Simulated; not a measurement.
# Mg2Cd3O5: balancing the decomposition

Level of theory: DFT PBE, scalar-relativistic, plane waves, PAW. All cells share a 420 eV cutoff and Γ-centred k meshes spaced at most about 0.3 Å⁻¹ (about 0.25 or finer for metals, 2π included). No spin polarisation.

Formation energies are uncorrected and refer to the elements' standard structures at the same level (O₂ as a molecule).

All energies are static (0 K, no zero-point motion).

A trial structure of Mg2Cd3O5 (reached from: Mg and Cd ordered on rock salt sites; relaxed: space group I4/mmm (No. 139), a = 3.260 Å, c = 22.987 Å) has a formation energy of -1.605 eV/atom. At its composition the lowest mixture among the elements and 14 reference phases computed alike (others may be missing) consists of these:

| phase | source | ΔE_f (eV/atom) |
| --- | --- | --- |
| CdO (Fm-3m) | textbook type | -1.010 |
| MgO (Fm-3m) | Materials Project | -2.685 |

**Question.** Write the balanced decomposition and find its energy per atom, per formula unit and per mole of formula units.

**Answer.** Balancing Mg, Cd and O gives Mg2Cd3O5 → 3 CdO + 2 MgO. The left side holds 10 atoms, and the products take 6/10 (CdO) and 4/10 (MgO) of them. The mixture therefore lies at 6/10 × (-1.010) + 4/10 × (-2.685) = -1.680 eV/atom. The reaction energy is -1.680 − (-1.605) = -0.075 eV/atom. Times 10 atoms that is -0.750 eV per Mg2Cd3O5, and times 96.485 it is -72 kJ per mole of Mg2Cd3O5. Decomposition is downhill, so the trial structure is unstable against this mixture.
